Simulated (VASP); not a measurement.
The system is Ba2ZrO4.

```
Ba Zr O
1.0
    -2.09000    2.09000    6.82500
     2.09000   -2.09000    6.82500
     2.09000    2.09000   -6.82500
Ba Zr O
2 1 4
Direct
  0.35500 0.35500 0.00000
  0.64500 0.64500 0.00000
  0.00000 0.00000 0.00000
  0.50000 0.00000 0.50000
  0.00000 0.50000 0.50000
  0.84500 0.84500 0.00000
  0.15500 0.15500 0.00000
```

The cell was built by a generator and needn't be a form met in nature.

```yaml
Program: VASP 6.6.1
Task: relaxation of cell and atoms
Functional: PBE
Potentials_or_basis: VASP PAW PBE potentials, release 64 (Ba_sv, Zr_sv, O)
Cutoff: 520 eV
k_mesh: 5 × 5 × 5
Occupations: gaussian, width 0.15 eV
Spin: no spin polarisation
```

At the start: pressure 3.1 GPa; volume 17.04 Å³/atom.

Where does the relaxation end?

Over 7 steps the energy falls by 6.5 meV/atom and the volume is 17.44 Å³/atom (+2.4 %); space group I4/mmm (No. 139, to 0.05 Å).

Step by step:
```
step  energy change (eV)  largest force (eV/Å)  pressure (GPa)  volume (Å³)
   1              0.0000                0.3484            3.08       119.25
   2             -0.0165                0.1563           -2.69       124.99
   3             -0.0385                0.1758           -0.50       122.49
   4             -0.0385                0.1969           -0.30       122.32
   5             -0.0437                0.0971           -0.09       122.07
   6             -0.0443                0.1444            0.12       121.90
   7             -0.0454                0.0297           -0.20       122.05
```

Final structure:
```cif
data_structure
_symmetry_space_group_name_H-M 'P 1'
_symmetry_Int_Tables_number 1
_cell_length_a 7.4371
_cell_length_b 7.4371
_cell_length_c 7.4371
_cell_angle_alpha 146.922
_cell_angle_beta 146.922
_cell_angle_gamma 47.479
_cell_volume 122.05
loop_
_atom_site_label
_atom_site_type_symbol
_atom_site_fract_x
_atom_site_fract_y
_atom_site_fract_z
_atom_site_occupancy
Ba1 Ba 0.35287 0.35287 0.00000 1
Ba2 Ba 0.64713 0.64713 0.00000 1
Zr1 Zr 0.00000 0.00000 0.00000 1
O1 O 0.50000 0.00000 0.50000 1
O2 O 0.00000 0.50000 0.50000 1
O3 O 0.84367 0.84367 0.00000 1
O4 O 0.15633 0.15633 0.00000 1
```

Caveat: the k mesh is coarse (spacing up to 0.43 Å⁻¹), so the values aren't converged.

Time and hardware: the PBE cell relaxation behind this (7 atoms in its input) needed 2.5 min of wall time on one MPI rank of Intel Xeon 6975P-C (Granite Rapids). Launch command: `mpirun -np 1 vasp_std > vasp.out`. The host was shared with other jobs.
